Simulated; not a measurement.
## RbLuS₂: single point, HSE06-type hybrid with an exact-exchange fraction of 0.35 and a screening parameter of 0.1 Å⁻¹ (computed with an electronic-structure code, plane waves, PAW)

Command:

```bash
dft run input.yaml --threads 4 --pin off --max-ram 6144MiB --backend cpu --events-out ev --progress --plain --runs-dir out
```

The input:

```yaml
crystal:
  lattice:
    - [1.9933989765, 1.1508894357, 7.628718217]
    - [-1.9933989765, 1.1508894357, 7.628718217]
    - [0.0, -2.3017788713, 7.628718217]
  atoms:
    - { symbol: Rb, position: [0.5, 0.5, 0.5] }
    - { symbol: Lu, position: [0.0, 0.0, 0.0] }
    - { symbol: S, position: [0.2700688825, 0.2700688825, 0.2700688825] }
    - { symbol: S, position: [0.7299311175, 0.7299311175, 0.7299311175] }
basis:
  ecutwfc: 420
  ecutrho_ratio: 4
kpoints:
  mp_grid: { grid: [4, 4, 4] }
hamiltonian:
  xc: { preset: hse06, exx: { coeff: 0.35, omega: 0.1 } }
scf:
  occupations: { method: gaussian, width: 0.05 }
  n_extra_bands: 12
output:
  forces: true
  stress: true
  eigenvalues: true
  populations: true
  hubbard: { sites: [{ species: Lu, l: f }] }
  dos: { projected: true, de: 0.02 }
```

Task: What does this run give?

Result: gap on the mesh 4.16 eV; pressure 0.0 GPa.

Output (shortened):

```
Lu: projections on atomic orbitals take those of the free atom [Kr 4d10] 4f14 5s2 5p6 5d1 6s2, of charge +0.00 (hamiltonian.pseudopotentials.projection_atoms); the dataset's partial waves leave at most 5.1e-5 of an orbital's norm unspanned inside its sphere
scf.n_extra_bands = 12 over 23 filled bands (N_el = 46.0): the run solves 35 bands
Engine: dft, aarch64-unknown-linux-gnu
Crystal: 4 atoms, lattice volume = 105.010 Å³
Basis set: ecut = 420 eV, 2065 PW (Γ), FFT grids on a1−a3, a2−a3, a3, exchange–correlation on 54×54×108 points (8 copies of the dense FFT grid, shifted against one another)
Bands: 35, of which v1, the nominal top of the filled ones, is band 23 counted from 1 (22 counted from 0)
[…]
Free energy (F): -19816.806489 eV
Frozen-core exchange: fock
Harris-Foulkes:  -19816.806489 eV  (|F-HF|=1.24e-10)
Internal energy: -19816.806489 eV  (E = F + TS)
E sigma→0 (E₀):  -19816.806489 eV
Fermi energy:    7.999397 eV
--- Forces (eV/Å), atoms counted from 1 ---
  atom   1  Rb     0.00000000     0.00000000     0.00000000
  atom   2  Lu    -0.00000000    -0.00000000    -0.00000000
  atom   3  S      0.00000000     0.00000000     0.00756369
  atom   4  S      0.00000000    -0.00000000    -0.00756369
--- Stress (GPa, compression-positive) ---
        0.107530       0.000000       0.000000
        0.000000       0.107530      -0.000000
        0.000000      -0.000000      -0.078445
  P = ⅓ Tr σ = 0.0455 GPa (0.455 kbar)
--- Löwdin populations: 4 sites ---
  site symbol       q [e]
     0     Rb      8.2295
     1     Lu     24.2155
     2      S      6.7071
     3      S      6.7071
  spilling = 0.003060 (of n_electrons = 46.000000)
--- Occupation matrices: 1 shell (Löwdin-built; ε = 2.00e-2, provisional) ---
  Lu1 f_4F: site group D3d (-3m)
  Lu1 f_4F -      Tr n = 6.9986  λ = 1.000 1.000 1.000 1.000 1.000 1.000 1.000  [7× z3 0.14 (T1u 0.43) Eu(0.57)]
  Tr n, λ and their labels are of the run-group-symmetrised matrices; stabiliser: 24 of 24 elements of G0×{1,Θ} (closed), max defect 3.6e-15 at τ = 4.2e-3
```

Time: 24 s on 4 threads of Arm Neoverse V2, on a shared host, peak memory 1.8 GiB.

Caveats: spin–orbit coupling is left out; stress loosely converged; the cell was built on a prototype listed for this compound, which may not be its ambient form.
